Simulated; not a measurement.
## Kick test of a cell of Cd3HgS4

It was reached by relaxing an invented guess, and it needn't be the stable form of this composition.

The calculation used an electronic-structure code, DFT PBE, scalar-relativistic, plane waves, PAW. Plane waves to 420 eV, a k mesh through Γ of 6×6×6 on the computed 8-atom cell and Gaussian smearing (0.02 eV); no spin polarisation.

The cell below (8 atoms, space group P-43m (No. 215)) is relaxed within its symmetry.

```xyz
8
Lattice="5.9422 0.0000 0.0000 0.0000 5.9422 0.0000 0.0000 0.0000 5.9422" Properties=species:S:1:pos:R:3 pbc="T T T"
Cd    0.0000    0.0000    2.9711
Cd    0.0000    2.9711    0.0000
Cd    2.9711    0.0000    0.0000
Hg    2.9711    2.9711    2.9711
S     4.4679    4.4679    4.4679
S     4.4679    1.4743    1.4743
S     1.4743    4.4679    1.4743
S     1.4743    1.4743    4.4679
```

For the test it was strained at random (σ = 1.5 % a component), the atoms were moved at random (σ = 0.05 Å), and all was relaxed again on a coarse 2×2×2 mesh (in the run’s order of axes) with 0.10 eV smearing, with no symmetry imposed.

Spin–orbit coupling, which can matter for Hg, is left out.

**Question.** What happens?

**Answer.** It returns, within 1 meV/atom of the unmoved cell on that mesh and with the same symmetry when read at 0.1 Å (Cm at 0.01 Å, so small strains and shifts remain). No instability shows in this cell; modes of other wave vectors, which need another repeat, aren't tested.

Wall time of the runs with 8 atoms in the input, where recorded: PBE single point, 3.2 s; PBE cell relaxation (2 runs), 25 to 71 s each. They ran on one thread of Intel Xeon Platinum 8259CL (Skylake/Cascade Lake). Launch command: `dft run input.yaml --threads 1 --pin off --max-ram 2560MiB --backend cpu --events-out ev --progress --plain --runs-dir out`. Each time covers all that its run computed. The hosts were shared, and the program was a development build.
